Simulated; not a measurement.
# MoS2: the cell at several levels of theory, part 2 of 2

The system is a MoS2 bilayer, stacking AB, a generated structure that needn't be the ground state.

Plane waves. The steps go on from the part before.

### 3 r2SCAN+rVV10: cell and atoms

The cell of step 2 is the starting point.

File input.yaml:

```yaml
crystal:
  lattice:
    - [3.1533970422, 0.0, 0.0]
    - [-1.5766985211, 2.7309219468, 0.0]
    - [0.0, 0.0, 43.3800358432]
  atoms:
    - { symbol: Mo, position: [0.3333333333, 0.6666666667, 0.2532854718] }
    - { symbol: S, position: [0.6666666667, 0.3333333333, 0.2893318723] }
    - { symbol: S, position: [0.6666666667, 0.3333333333, 0.2171462082] }
    - { symbol: Mo, position: [0.6666666667, 0.3333333333, 0.3921887372] }
    - { symbol: S, position: [0.0, 0.0, 0.4283076683] }
    - { symbol: S, position: [0.0, 0.0, 0.3561146526] }
  periodic: [true, true, false]
kpoints:
  mp_grid: { grid: [12, 12, 1] }
hamiltonian:
  xc: r2scan
  dispersion: rvv10
scf:
  occupations: { method: fermi_dirac, width: 0.02 }
relax:
  f_tol: 0.005
  cell: {}
```

Launch:

```sh
dft run input.yaml --threads 4 --pin off --max-ram 5529MiB --backend cpu --events-out ev --progress --plain --runs-dir out
```

Output:

```text
Warning: RAYON_NUM_THREADS=4 ignored (pool sized by the plan → 4); use --threads N
Engine: dft, x86_64-unknown-linux-gnu
Pseudopotentials: kind: paw
Pseudopotential: Mo, paw, valence charge 14, recommended cutoff 500 eV (meta_gga), Mo.paw
Pseudopotential: S, paw, valence charge 6, recommended cutoff 500 eV (meta_gga), S.paw
Functional definition: r2SCAN+rVV10
  parameter k0 = 0.174
  parameter k1 = 0.065
  parameter a1 = 4.9479
  exchange = r2scan_x(k0 = k0, k1 = k1, a1 = a1)
  correlation = r2scan_c + rvv10(11.95, 0.0093)
Crystal: 6 atoms, lattice volume = 373.575 Å³
Basis set: ecut = 500 eV, 9447 PW (Γ), exchange–correlation on 108×108×1440 points (64 copies of the dense FFT grid, shifted against one another)
Bands: 32, of which v1, the nominal top of the filled ones, is band 26 counted from 1 (25 counted from 0)
Symmetry: 6 space group operations
Space group: P3m1 (ITA 156), of the structure as read, at distance tolerance 7.2e-5 Å
k-points: 19 of 144 (time reversal used)
Non-local potential: Mo, projectors of the file, l = 0: 3, l = 1: 2, l = 2: 2, l = 3: 1
Non-local potential: S, projectors of the file, l = 0: 2, l = 1: 2, l = 2: 2
PAW form: soft (Blöchl's): semilocal exchange-correlation on the pseudo side does not see the compensation charge
rVV10 density: all electrons in the spheres
PAW frozen core: Mo, regenerated for the run's functional (the file was generated under x = pbe(κ = 0.804, μ = 0.2195149727645171), c = pbe(β = 0.06672455060314922))
PAW frozen core: S, regenerated for the run's functional (the file was generated under x = pbe(κ = 0.804, μ = 0.2195149727645171), c = pbe(β = 0.06672455060314922))
PAW one-centre angular grid: Mo, 590 points (default); XC on 160 Gauss nodes
PAW one-centre angular grid: S, 302 points (default); XC on 160 Gauss nodes
Initial density: superposition of atomic densities (neutral atoms: chi_scale 0, normalization atom), corrected by the library's trained network
Initial wavefunctions: pseudopotential atomic-orbital guess
Functional: x = r2scan, c = r2scan + rvv10(b = 11.95, C = 0.0093); τ floored in thin density (d = 2e-4 eV/Å³)
SCF iter   1: F=—  HF=-13558.881375 eV  |F-HF|=—  |Δ(HF+E_count)|=         —  Δρ=5.59e-3  dr2=2.01e-1  dr2_τ=1.03e-1  ethr=1.77e-3  ⟨swp⟩=15.9  Hψ=4884  notcnv=0
preconditioner: auto → Resta (q_TF=auto, 1.964 Å⁻¹)  ε∞=2.9  [insulator: Δε(μ)=1.295 eV  Ē_g=8.288 eV  σ=0.020 eV  W_gap=1.00  n_scr=26 (ndim 8)  ℏωp=11.5 eV  f_vac=0.704  D(μ)=0.00/eV (n_scr^D=0)  ε∞_Penn≈2.9  vacuum switching on, ρ_ref=5.0e-3 e/Å³]
SCF iter   2: F=—  HF=-13558.973764 eV  |F-HF|=—  |Δ(HF+E_count)|=   9.24e-2  Δρ=3.86e-3  dr2=1.36e-1  dr2_τ=1.27e-2  ethr=3.87e-4  ⟨swp⟩=4.8  Hψ=1749  notcnv=0  defer=32
SCF iter   3: F=—  HF=-13558.960979 eV  |F-HF|=—  |Δ(HF+E_count)|=   1.28e-2  Δρ=2.14e-3  dr2=7.58e-3  dr2_τ=5.05e-4  ethr=2.62e-4  ⟨swp⟩=2.9  Hψ=907  notcnv=0  defer=32
SCF iter   4: F=—  HF=-13558.967155 eV  |F-HF|=—  |Δ(HF+E_count)|=   6.18e-3  Δρ=7.87e-4  dr2=6.56e-3  dr2_τ=4.63e-4  ethr=1.46e-5  ⟨swp⟩=3.6  Hψ=1551  notcnv=0  defer=32
SCF iter   5: F=—  HF=-13558.966811 eV  |F-HF|=—  |Δ(HF+E_count)|=   3.44e-4  Δρ=1.78e-4  dr2=3.19e-4  dr2_τ=3.09e-5  ethr=1.26e-5  ⟨swp⟩=2.8  Hψ=1036  notcnv=0  defer=32
SCF iter   6: F=—  HF=-13558.966847 eV  |F-HF|=—  |Δ(HF+E_count)|=   3.64e-5  Δρ=7.72e-5  dr2=1.53e-5  dr2_τ=4.13e-6  ethr=6.13e-7  ⟨swp⟩=3.6  Hψ=1428  notcnv=0  defer=29
SCF iter   7: F=—  HF=-13558.966767 eV  |F-HF|=—  |Δ(HF+E_count)|=   8.02e-5  Δρ=2.49e-5  dr2=1.86e-6  dr2_τ=2.33e-7  ethr=2.93e-8  ⟨swp⟩=3.6  Hψ=1557  notcnv=0  defer=29
SCF iter   8: F=—  HF=-13558.966770 eV  |F-HF|=—  |Δ(HF+E_count)|=   2.73e-6  Δρ=1.17e-5  dr2=9.13e-7  dr2_τ=7.65e-8  ethr=3.57e-9  ⟨swp⟩=3.6  Hψ=1426  notcnv=0  defer=29
SCF iter   9: F=—  HF=-13558.966770 eV  |F-HF|=—  |Δ(HF+E_count)|=   2.13e-7  Δρ=5.28e-6  dr2=1.09e-7  dr2_τ=1.09e-8  ethr=1.75e-9  ⟨swp⟩=2.8  Hψ=992  notcnv=0  defer=29
SCF iter  10: F=-13558.966770 eV  HF=-13558.966770 eV  |F-HF|=1.83e-8  |Δ(HF+E_count)|=   1.66e-7  Δρ=1.58e-6  dr2=8.73e-9  dr2_τ=8.66e-10  ethr=1.92e-10  ⟨swp⟩=7.3  Hψ=3109  notcnv=0
SCF 1 converged in 10 iterations: F = -13558.966770 eV  dr2 = 8.73e-9
relax step   1: F+E_penalty+E_count = -13558.96677001 eV  Δ(F+E_penalty+E_count) = +0.000e0 eV  max|allowed force component| = 1.577e-1 eV/Å  Δτ_max = 0.0000 Å  P = +2.199 N/m  Ω = 373.575 Å³  fix = [c, alpha, beta]  reactions: c +0.000 N/m  (10 SCF iters, dr2 threshold 1.00e-7 eV, accepted)
Crystal: 6 atoms, lattice volume = 384.574 Å³
Basis set: ecut = 500 eV, 9729 PW (Γ), exchange–correlation on 108×108×1440 points (64 copies of the dense FFT grid, shifted against one another)
rVV10 density: all electrons in the spheres
Initial density: handed on by an earlier stage of this run
Initial wavefunctions: those handed on with the density
iter 1 solved again at ethr=6.02e-4 eV; its pass at ethr=3.10e-3 eV (dr2=3.13e-1 eV) is discarded
SCF iter   1: F=—  HF=-13557.753416 eV  |F-HF|=—  |Δ(HF+E_count)|=         —  Δρ=1.06e-2  dr2=3.10e-1  dr2_τ=5.10e0  ethr=6.02e-4  ⟨swp⟩=2.1  Hψ=5215  notcnv=0
preconditioner: auto → Resta (q_TF=auto, 1.955 Å⁻¹)  ε∞=2.9  [insulator: Δε(μ)=1.009 eV  Ē_g=8.137 eV  σ=0.020 eV  W_gap=1.00  n_scr=26 (ndim 8)  ℏωp=11.4 eV  f_vac=0.698  D(μ)=0.00/eV (n_scr^D=0)  ε∞_Penn≈2.9  vacuum switching on, ρ_ref=4.8e-3 e/Å³]
SCF iter   2: F=—  HF=-13558.946877 eV  |F-HF|=—  |Δ(HF+E_count)|=    1.19e0  Δρ=7.12e-3  dr2=1.75e-1  dr2_τ=1.68e-2  ethr=5.97e-4  ⟨swp⟩=3.3  Hψ=1404  notcnv=0  defer=1
SCF iter   3: F=—  HF=-13558.963089 eV  |F-HF|=—  |Δ(HF+E_count)|=   1.62e-2  Δρ=4.37e-3  dr2=1.11e-1  dr2_τ=1.23e-2  ethr=3.36e-4  ⟨swp⟩=4.4  Hψ=1509  notcnv=0  defer=4
SCF iter   4: F=—  HF=-13558.958967 eV  |F-HF|=—  |Δ(HF+E_count)|=   4.12e-3  Δρ=7.46e-4  dr2=2.10e-3  dr2_τ=5.12e-4  ethr=2.13e-4  ⟨swp⟩=3.5  Hψ=1161  notcnv=0  defer=33
SCF iter   5: F=—  HF=-13558.958989 eV  |F-HF|=—  |Δ(HF+E_count)|=   2.21e-5  Δρ=3.38e-4  dr2=5.55e-4  dr2_τ=4.41e-5  ethr=4.04e-6  ⟨swp⟩=3.9  Hψ=1648  notcnv=0  defer=32
SCF iter   6: F=—  HF=-13558.959080 eV  |F-HF|=—  |Δ(HF+E_count)|=   9.15e-5  Δρ=1.86e-4  dr2=8.77e-4  dr2_τ=1.77e-5  ethr=1.07e-6  ⟨swp⟩=3.5  Hψ=1297  notcnv=0  defer=31
SCF iter   7: F=—  HF=-13558.959029 eV  |F-HF|=—  |Δ(HF+E_count)|=   5.13e-5  Δρ=1.00e-4  dr2=2.27e-4  dr2_τ=9.52e-7  ethr=1.07e-6  ⟨swp⟩=2.5  Hψ=740  notcnv=0  defer=31
SCF iter   8: F=—  HF=-13558.959020 eV  |F-HF|=—  |Δ(HF+E_count)|=   8.77e-6  Δρ=2.31e-5  dr2=4.09e-6  dr2_τ=5.54e-8  ethr=4.37e-7  ⟨swp⟩=2.8  Hψ=928  notcnv=0  defer=31
SCF iter   9: F=—  HF=-13558.959023 eV  |F-HF|=—  |Δ(HF+E_count)|=   2.41e-6  Δρ=1.28e-5  dr2=5.47e-6  dr2_τ=6.69e-8  ethr=7.87e-9  ⟨swp⟩=3.5  Hψ=1417  notcnv=0  defer=31
SCF iter  10: F=-13558.959022 eV  HF=-13558.959022 eV  |F-HF|=3.74e-7  |Δ(HF+E_count)|=   3.29e-7  Δρ=3.99e-6  dr2=4.26e-7  dr2_τ=6.67e-9  ethr=1.15e-9  ⟨swp⟩=5.9  Hψ=3286  notcnv=0
SCF 2 converged in 10 iterations: F = -13558.959022 eV  dr2 = 4.26e-7
relax step   2: F+E_penalty+E_count = -13558.95902185 eV  Δ(F+E_penalty+E_count) = +7.748e-3 eV  max|allowed force component| = 3.557e-1 eV/Å  Δτ_max = 0.1936 Å  P = -1.875 N/m  Ω = 384.574 Å³  energy of the carried Pulay correction = -7.653e-4 eV  fix = [c, alpha, beta]  (10 SCF iters, dr2 threshold 6.00e-7 eV, rejected (line search))
Crystal: 6 atoms, lattice volume = 378.295 Å³
Basis set: ecut = 500 eV, 9573 PW (Γ), exchange–correlation on 108×108×1440 points (64 copies of the dense FFT grid, shifted against one another)
rVV10 density: all electrons in the spheres
iter 1 solved again at ethr=1.40e-4 eV; its pass at ethr=3.10e-3 eV (dr2=7.29e-2 eV) is discarded
SCF iter   1: F=—  HF=-13558.541942 eV  |F-HF|=—  |Δ(HF+E_count)|=         —  Δρ=5.41e-3  dr2=7.05e-2  dr2_τ=1.21e0  ethr=1.40e-4  ⟨swp⟩=3.2  Hψ=5039  notcnv=0
preconditioner: auto → Resta (q_TF=auto, 1.960 Å⁻¹)  ε∞=3.0  [insulator: Δε(μ)=1.216 eV  Ē_g=8.185 eV  σ=0.020 eV  W_gap=1.00  n_scr=26 (ndim 8)  ℏωp=11.5 eV  f_vac=0.702  D(μ)=0.00/eV (n_scr^D=0)  ε∞_Penn≈3.0  vacuum switching on, ρ_ref=4.9e-3 e/Å³]
SCF iter   2: F=—  HF=-13558.981217 eV  |F-HF|=—  |Δ(HF+E_count)|=   4.39e-1  Δρ=3.50e-3  dr2=3.72e-2  dr2_τ=3.98e-3  ethr=1.36e-4  ⟨swp⟩=3.6  Hψ=1355  notcnv=0  defer=2
SCF iter   3: F=—  HF=-13558.987560 eV  |F-HF|=—  |Δ(HF+E_count)|=   6.34e-3  Δρ=1.88e-3  dr2=2.95e-2  dr2_τ=2.04e-3  ethr=7.15e-5  ⟨swp⟩=4.7  Hψ=1537  notcnv=0  defer=4
SCF iter   4: F=—  HF=-13558.985977 eV  |F-HF|=—  |Δ(HF+E_count)|=   1.58e-3  Δρ=3.87e-4  dr2=9.00e-4  dr2_τ=1.23e-4  ethr=5.68e-5  ⟨swp⟩=3.4  Hψ=1113  notcnv=0  defer=2
SCF iter   5: F=—  HF=-13558.986238 eV  |F-HF|=—  |Δ(HF+E_count)|=   2.61e-4  Δρ=2.40e-4  dr2=9.49e-4  dr2_τ=4.14e-5  ethr=1.73e-6  ⟨swp⟩=3.6  Hψ=1517  notcnv=0  defer=2
SCF iter   6: F=—  HF=-13558.986149 eV  |F-HF|=—  |Δ(HF+E_count)|=   8.91e-5  Δρ=9.92e-5  dr2=3.83e-5  dr2_τ=2.26e-6  ethr=1.73e-6  ⟨swp⟩=2.7  Hψ=838  notcnv=0  defer=1
SCF iter   7: F=—  HF=-13558.986159 eV  |F-HF|=—  |Δ(HF+E_count)|=   1.05e-5  Δρ=2.79e-5  dr2=3.73e-6  dr2_τ=6.72e-7  ethr=7.37e-8  ⟨swp⟩=3.7  Hψ=1531  notcnv=0
SCF iter   8: F=—  HF=-13558.986060 eV  |F-HF|=—  |Δ(HF+E_count)|=   9.91e-5  Δρ=7.28e-6  dr2=2.66e-7  dr2_τ=1.56e-8  ethr=7.17e-9  ⟨swp⟩=3.6  Hψ=1352  notcnv=0
SCF iter   9: F=—  HF=-13558.986060 eV  |F-HF|=—  |Δ(HF+E_count)|=   1.88e-7  Δρ=7.42e-6  dr2=8.02e-7  dr2_τ=3.74e-8  ethr=5.11e-10  ⟨swp⟩=3.6  Hψ=1523  notcnv=0
SCF iter  10: F=—  HF=-13558.986060 eV  |F-HF|=—  |Δ(HF+E_count)|=   8.64e-8  Δρ=1.48e-6  dr2=2.35e-8  dr2_τ=1.38e-9  ethr=5.11e-10  ⟨swp⟩=2.8  Hψ=1095  notcnv=0
SCF iter  11: F=—  HF=-13558.986060 eV  |F-HF|=—  |Δ(HF+E_count)|=   2.25e-9  Δρ=9.44e-7  dr2=1.70e-8  dr2_τ=5.76e-10  ethr=4.51e-11  ⟨swp⟩=3.6  Hψ=1447  notcnv=0
SCF iter  12: F=—  HF=-13558.986060 eV  |F-HF|=—  |Δ(HF+E_count)|=   1.22e-9  Δρ=2.71e-7  dr2=8.74e-10  dr2_τ=4.50e-11  ethr=3.26e-11  ⟨swp⟩=2.3  Hψ=836  notcnv=0
SCF iter  13: F=—  HF=-13558.986060 eV  |F-HF|=—  |Δ(HF+E_count)|=  7.69e-10  Δρ=1.17e-7  dr2=1.31e-10  dr2_τ=6.83e-12  ethr=1.68e-12  ⟨swp⟩=3.5  Hψ=1419  notcnv=0
SCF iter  14: F=—  HF=-13558.986060 eV  |F-HF|=—  |Δ(HF+E_count)|=  6.82e-10  Δρ=7.44e-8  dr2=1.12e-10  dr2_τ=4.33e-12  ethr=1.00e-12  ⟨swp⟩=2.2  Hψ=857  notcnv=0
SCF iter  15: F=-13558.986060 eV  HF=-13558.986060 eV  |F-HF|=2.78e-10  |Δ(HF+E_count)|=  9.09e-12  Δρ=3.06e-8  dr2=7.01e-12  dr2_τ=5.39e-13  ethr=1.00e-12  ⟨swp⟩=9.7  Hψ=4545  notcnv=0
SCF 3 converged in 15 iterations: F = -13558.986060 eV  dr2 = 7.01e-12
relax step   3: F+E_penalty+E_count = -13558.98606013 eV  Δ(F+E_penalty+E_count) = -1.929e-2 eV  max|allowed force component| = 4.353e-2 eV/Å  Δτ_max = 0.0938 Å  P = +0.179 N/m  Ω = 378.295 Å³  energy of the carried Pulay correction = -3.311e-4 eV  fix = [c, alpha, beta]  reactions: c +0.000 N/m  (15 SCF iters, accepted)
[... 12 lines left out ...]
relax step   4: F+E_penalty+E_count = -13558.98613866 eV  Δ(F+E_penalty+E_count) = -7.853e-5 eV  max|allowed force component| = 5.033e-2 eV/Å  Δτ_max = 0.0043 Å  P = +0.040 N/m  Ω = 378.413 Å³  energy of the carried Pulay correction = -3.393e-4 eV  fix = [c, alpha, beta]  reactions: c +0.000 N/m  (6 SCF iters, dr2 threshold 1.18e-7 eV, accepted)
[... 13 lines left out ...]
relax step   5: F+E_penalty+E_count = -13558.98627890 eV  Δ(F+E_penalty+E_count) = -1.402e-4 eV  max|allowed force component| = 1.745e-3 eV/Å  Δτ_max = 0.0064 Å  P = +0.002 N/m  Ω = 378.373 Å³  energy of the carried Pulay correction = -3.366e-4 eV  fix = [c, alpha, beta]  reactions: c +0.000 N/m  (8 SCF iters, dr2 threshold 1.58e-7 eV, accepted)
[... 19 lines left out ...]
relax step   6: F+E_penalty+E_count = -13558.98629802 eV  Δ(F+E_penalty+E_count) = -1.911e-5 eV  max|allowed force component| = 2.507e-3 eV/Å  Δτ_max = 0.0052 Å  P = +0.009 N/m  Ω = 378.322 Å³  energy of the carried Pulay correction = -3.330e-4 eV  fix = [c, alpha, beta]  reactions: c +0.000 N/m  (14 SCF iters, accepted)
rVV10 density: all electrons in the spheres
Initial wavefunctions: pseudopotential atomic-orbital guess (no wavefunctions were taken with the density)
iter 1 solved again at ethr=6.78e-8 eV; its pass at ethr=3.10e-3 eV (dr2=3.52e-5 eV) is discarded
SCF iter   1: F=—  HF=-13558.986543 eV  |F-HF|=—  |Δ(HF+E_count)|=         —  Δρ=1.39e-5  dr2=7.52e-8  dr2_τ=7.62e-7  ethr=6.78e-8  ⟨swp⟩=7.5  Hψ=8615  notcnv=0
preconditioner: auto → Resta (q_TF=auto, 1.960 Å⁻¹)  ε∞=3.0  [insulator: Δε(μ)=1.259 eV  Ē_g=8.167 eV  σ=0.020 eV  W_gap=1.00  n_scr=26 (ndim 8)  ℏωp=11.5 eV  f_vac=0.701  D(μ)=0.00/eV (n_scr^D=0)  ε∞_Penn≈3.0  vacuum switching on, ρ_ref=4.8e-3 e/Å³]
SCF iter   2: F=—  HF=-13558.986638 eV  |F-HF|=—  |Δ(HF+E_count)|=   9.46e-5  Δρ=7.11e-6  dr2=2.17e-8  dr2_τ=3.49e-8  ethr=1.45e-10  ⟨swp⟩=4.0  Hψ=1748  notcnv=0
SCF iter   3: F=—  HF=-13558.986638 eV  |F-HF|=—  |Δ(HF+E_count)|=   1.96e-7  Δρ=2.17e-6  dr2=4.33e-8  dr2_τ=3.15e-9  ethr=4.18e-11  ⟨swp⟩=2.8  Hψ=1223  notcnv=0
SCF iter   4: F=—  HF=-13558.986638 eV  |F-HF|=—  |Δ(HF+E_count)|=   3.82e-9  Δρ=3.22e-7  dr2=1.99e-10  dr2_τ=7.81e-11  ethr=4.18e-11  ⟨swp⟩=2.9  Hψ=1066  notcnv=0
SCF iter   5: F=—  HF=-13558.986638 eV  |F-HF|=—  |Δ(HF+E_count)|=  6.73e-10  Δρ=1.54e-7  dr2=6.73e-11  dr2_τ=2.12e-11  ethr=1.00e-12  ⟨swp⟩=3.3  Hψ=1399  notcnv=0
SCF iter   6: F=—  HF=-13558.986638 eV  |F-HF|=—  |Δ(HF+E_count)|=  2.55e-11  Δρ=5.32e-8  dr2=5.08e-11  dr2_τ=1.03e-12  ethr=1.00e-12  ⟨swp⟩=2.2  Hψ=796  notcnv=0
SCF iter   7: F=-13558.986638 eV  HF=-13558.986638 eV  |F-HF|=1.13e-10  |Δ(HF+E_count)|=  1.60e-10  Δρ=3.14e-8  dr2=5.83e-12  dr2_τ=1.46e-12  ethr=1.00e-12  ⟨swp⟩=9.2  Hψ=4424  notcnv=0
SCF 7 converged in 7 iterations: F = -13558.986638 eV  dr2 = 5.83e-12
relax step   7: F+E_penalty+E_count = -13558.98663786 eV  Δ(F+E_penalty+E_count) = -3.398e-4 eV  max|allowed force component| = 2.497e-3 eV/Å  Δτ_max = 0.0000 Å  P = +0.010 N/m  Ω = 378.322 Å³  fix = [c, alpha, beta]  reactions: c +0.000 N/m  stress off target by 1.04e-2 N/m on what of the cell is left free  SCF on the basis re-selected at this cell (its energy is not comparable with the rows above)  (7 SCF iters)
basis re-selected at this cell: Δ(F+E_penalty+E_count) = -3.398e-4 eV, ΔP = +0.001 N/m vs the last step (what re-selecting the basis moved, of the pressure what is left beyond the Pulay correction that the steps carried, after the strain that the cell walked since its last selection, with what the two solves' SCF thresholds leave and, on support functions, any second-order correction that the steps lacked; it is no measure of the basis error at this ecutwfc). This SCF's stress stands 1.04e-2 N/m from its target on what of the cell is left free (relax.cell.stress_2d_tol is 5.00e-2 N/m) and its largest allowed force component is 2.50e-3 eV/Å (relax.f_tol is 5.00e-3 eV/Å): within both
SCF converged after 7 iterations
Free energy (F): -13558.986638 eV
Harris-Foulkes:  -13558.986638 eV  (|F-HF|=1.13e-10)
Internal energy: -13558.986638 eV  (E = F + TS)
E sigma→0 (E₀):  -13558.986638 eV
Fermi energy:    -5.072602 eV
--- Per-component energies (eV) ---
  E_band       = -1197.305742
  E_kinetic    = 1308.750042
  E_local      = -200646.483268  (includes V_loc(G=0)·N_el)
  E_nonlocal   = 396.619779
  E_hartree    = 99445.670778
  E_xc         = -719.648352
  E_vxc        = -891.076916  (∫ρ·V_xc dr)
  E_paw        = -8871.557642  (= ΣΔE_a)
  E_vpaw       = -308.165812  (= ΣTr[D̂ρ^β])
  E_aug_tail   = 0.000014  (compensation charges beyond the density's cutoff)
  E_vtau       = 51.709018  (kinetic-family band-sum trace: ∫τ·v_τ [+ j·A + Jᵃ·Aᵃ] dr)
  E_ewald      = 95528.543485
  E_core_change = -0.881474  (= ΣΔE_core)
  E_smearing   = -0.000000  (= −TS)
  E_closure    = 0.000000  (closes the sum)
  Σ components = -13558.986638   (vs F -13558.986638, Δ=0.00e0)
--- Forces (eV/Å), atoms counted from 1 ---
  atom   1  Mo     0.00000000    -0.00000000    -0.00153793
  atom   2  S      0.00000000    -0.00000000    -0.00084758
  atom   3  S      0.00000000    -0.00000000     0.00249574
  atom   4  Mo     0.00000000    -0.00000000     0.00109869
  atom   5  S      0.00000000    -0.00000000    -0.00225742
  atom   6  S      0.00000000    -0.00000000     0.00104341
  max |Σ_I F_I| component: 5.08e-6 eV/Å
--- 2D stress c σ (N/m, compression-positive) ---
        0.010397      -0.000000       0.000000
        0.000000       0.010397       0.000000
        0.000000       0.000000       0.000000
  P = ½ c Tr σ = 0.0104 N/m
--- Relaxed structure (6 steps of the walk, 5 accepted, 1 SCFs on fresh bases) ---
  F+E_penalty+E_count = -13558.98663786 eV   max|allowed force component| = 2.497e-3 eV/Å   (the final SCF, on the basis selected at the relaxed cell)
  cell:  # Å, volume = 378.3216 Å³
    - [3.173367101830969, 1.4780813321536772e-18, -2.7089011149879428e-132]
    - [-1.5866835509154844, 2.748216525719418, 8.285449905064575e-133]
    - [-3.7265281184224515e-131, -8.353882970891917e-132, 43.3800358432]
  atoms:
    - { symbol: Mo, position: [0.3333333333333334, 0.6666666666666667, 0.2510843005311324] }
    - { symbol: S, position: [0.6666666666666666, 0.3333333333333333, 0.2869298053668657] }
    - { symbol: S, position: [0.6666666666666666, 0.3333333333333333, 0.21522353782769824] }
    - { symbol: Mo, position: [0.6666666666666666, 0.3333333333333333, 0.39438256686260365] }
    - { symbol: S, position: [1.7475732792751823e-17, -8.635067969181116e-17, 0.43023128036833] }
    - { symbol: S, position: [1.7475732792751823e-17, -8.635067969181116e-17, 0.3585231194433702] }
```

Wall time 93 s (4 threads of Intel Xeon 6975P-C (Granite Rapids), shared host); peak memory 1.8 GiB.

The path of the relaxation:

| step | energy change (meV/atom) | largest force (eV/Å) | area (Å²/atom) |
| --- | --- | --- | --- |
| 1 | 0.0 | 0.1577 | 1.435 |
| 2* | 1.3 | 0.3557 | 1.478 |
| 3 | -3.2 | 0.0435 | 1.453 |
| 4 | -3.2 | 0.0503 | 1.454 |
| 5 | -3.3 | 0.0017 | 1.454 |
| 6 | -3.3 | 0.0025 | 1.454 |
| 7 | -3.3 | 0.0025 | 1.454 |

A star marks a trial step that the optimiser took back.

The table lists every geometry solved, with passes on a fresh basis, whose energies don't compare exactly with the rows above.

|  | before | after | change |
| --- | --- | --- | --- |
| a (Å) | 3.153 | 3.173 | +0.63 % |
| area (Å²/atom) | 1.435 | 1.454 | +1.27 % |
| shortest distance (Å) | 2.400 | 2.403 | +0.13 % |
| thickness (Å) | 9.160 | 9.327 | +0.167 Å |

### 4 PBE-D4: cell and atoms

input.yaml, as its differences from that of step 3:

```diff
@@ -16,4 +16,4 @@
 hamiltonian:
-  xc: r2scan
-  dispersion: rvv10
+  xc: pbe
+  dispersion: d4
 scf:
```

Launch:

```sh
dft run input.yaml --threads 4 --pin off --max-ram 5529MiB --backend cpu --events-out ev --progress --plain --runs-dir out
```

Output, shortened:

```text
Warning: RAYON_NUM_THREADS=4 ignored (pool sized by the plan → 4); use --threads N
[...]
Pseudopotentials: kind: paw
Pseudopotential: Mo, paw, valence charge 14, recommended cutoff 420 eV (normal), Mo.paw
Pseudopotential: S, paw, valence charge 6, recommended cutoff 420 eV (normal), S.paw
Functional definition: PBE
[...]
Crystal: 6 atoms, lattice volume = 373.575 Å³
Basis set: ecut = 420 eV, 7237 PW (Γ), exchange–correlation on 48×48×600 points (8 copies of the dense FFT grid, shifted against one another)
Bands: 32, of which v1, the nominal top of the filled ones, is band 26 counted from 1 (25 counted from 0)
Symmetry: 6 space group operations
Space group: P3m1 (ITA 156), of the structure as read, at distance tolerance 7.2e-5 Å
k-points: 19 of 144 (time reversal used)
[...]
  P = ½ c Tr σ = -0.0100 N/m
--- Relaxed structure (3 steps of the walk, 2 accepted, 1 SCFs on fresh bases) ---
  F+E_penalty+E_count = -13527.85958651 eV   max|allowed force component| = 2.809e-3 eV/Å   (the final SCF, on the basis selected at the relaxed cell)
  cell:  # Å, volume = 374.1688 Å³
    - [3.1559020713043853, 1.854093977273831e-19, -2.4966720439473624e-131]
    - [-1.5779510356521926, 2.7330913656055262, 8.728158459587522e-132]
    - [-3.4345729797119275e-130, -5.965047340356317e-131, 43.3800358432]
  atoms:
    - { symbol: Mo, position: [0.3333333333333333, 0.6666666666666665, 0.25296840851846275] }
    - { symbol: S, position: [0.6666666666666666, 0.3333333333333332, 0.2889807158159617] }
    - { symbol: S, position: [0.6666666666666666, 0.3333333333333332, 0.21687559782186275] }
    - { symbol: Mo, position: [0.6666666666666666, 0.3333333333333332, 0.3925045750316007] }
    - { symbol: S, position: [1.7475732792751823e-17, -8.635067969181116e-17, 0.42857821712787864] }
    - { symbol: S, position: [1.7475732792751823e-17, -8.635067969181116e-17, 0.3564670960842336] }
```

Wall time 15 s (4 threads of Intel Xeon 6975P-C (Granite Rapids), shared host); peak memory 0.77 GiB.

The path of the relaxation:

```csv
step,energy change (meV/atom),largest force (eV/Å),area (Å²/atom)
1,0.0,0.0253,1.435
2*,0.2,0.0686,1.441
3,-0.1,0.0028,1.438
4,-0.1,0.0028,1.438
```

A star marks a trial step that the optimiser took back.

The table lists every geometry solved, with passes on a fresh basis, whose energies don't compare exactly with the rows above.

```
                       before  after    change
                a (Å)   3.153  3.156   +0.08 %
       area (Å²/atom)   1.435  1.438   +0.16 %
shortest distance (Å)   2.400  2.400   +0.01 %
        thickness (Å)   9.160  9.184  +0.023 Å
```

### 5 The cells side by side

The summary covers parts 1 to 2.

```
       level  a (Å)  area (Å²/atom)  SCF geometries
  PBE-D3(BJ)  3.153           1.435               8
r2SCAN+rVV10  3.173           1.454               7
      PBE-D4  3.156           1.438               4
```

**Reading.** The first relaxation changed the area by -17.3 % from the start. The area runs from PBE-D3(BJ) (least) to r2SCAN+rVV10 (most), a spread of 1.3 %, or 0.6 % in length if all axes shared it alike.
